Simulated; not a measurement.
The calculation used DFT PBE, scalar-relativistic, plane waves, PAW. Settings: cutoff 420 eV, Γ-centred meshes spaced at most about 0.3 Å⁻¹, and about 0.25 Å⁻¹ or finer for metals (2π included), Gaussian smearing. No spin polarisation.

These are static total energies at zero pressure.

Question: Which of these relaxed structures of Be2SbP3 is the lowest in energy?
A.

Space group P4/mmm (No. 123). a = 4.398 Å, b = 4.398 Å, c = 6.772 Å, α = 90.00°, β = 90.00°, γ = 90.00°
```
atom  site  symmetry       x       y       z
  Be    2h       4mm  0.5000  0.5000  0.1516
  Sb    1d     4/mmm  0.5000  0.5000  0.5000
   P    2f      mmm. 0.0000  0.5000  0.0000
   P    1a     4/mmm  0.0000  0.0000  0.0000
```

B.

Space group P3m1 (No. 156). a = 3.999 Å, b = 3.999 Å, c = 8.292 Å, α = 90.00°, β = 90.00°, γ = 120.00°
```json
{"atom": "Be", "site": "1b", "symmetry": "3m.", "x": "0.3333", "y": "0.6667", "z": "0.6568"}
{"atom": "Be", "site": "1b", "symmetry": "3m.", "x": "0.3333", "y": "0.6667", "z": "0.3185"}
{"atom": "Sb", "site": "1a", "symmetry": "3m.", "x": "0.0000", "y": "0.0000", "z": "0.6828"}
{"atom": "P", "site": "1c", "symmetry": "3m.", "x": "0.6667", "y": "0.3333", "z": "0.3080"}
{"atom": "P", "site": "1c", "symmetry": "3m.", "x": "0.6667", "y": "0.3333", "z": "0.0424"}
{"atom": "P", "site": "1a", "symmetry": "3m.", "x": "0.0000", "y": "0.0000", "z": "0.9915"}
```

C.

Space group P6/mmm (No. 191). a = 5.573 Å, b = 5.573 Å, c = 3.361 Å, α = 90.00°, β = 90.00°, γ = 120.00°
| atom | site | symmetry | x | y | z |
| --- | --- | --- | --- | --- | --- |
| Be | 2c | -6m2 | 0.3333 | 0.6667 | 0.0000 |
| Sb | 1a | 6/mmm | 0.0000 | 0.0000 | 0.0000 |
| P | 3g | mmm | 0.5000 | 0.0000 | 0.5000 |

Answer: B. The next of these, C, lies 214 meV/atom higher. B holds P–P nets (shortest 2.20 Å); A holds P–P nets (shortest 2.20 Å) (bonds between like non-metal atoms; other contacts aren't counted). All come from invented guesses. The lowest form computed isn't among them: it has space group P1 (No. 1), 18.8 Å³/atom and lies 0.30 eV/atom below the best shown. Even the lowest of the cells shown lies +0.24 eV/atom against the elements.

No dispersion correction is applied, so the spacing and binding between layers, chains or molecules are poorly described (P3m1), and this can change margins and order among such cells. Spin–orbit coupling, which can matter for Sb, is left out. Cells relaxed within their symmetry can be saddle points. Some candidate types were left out of the draw beforehand, so a known form may be missing.
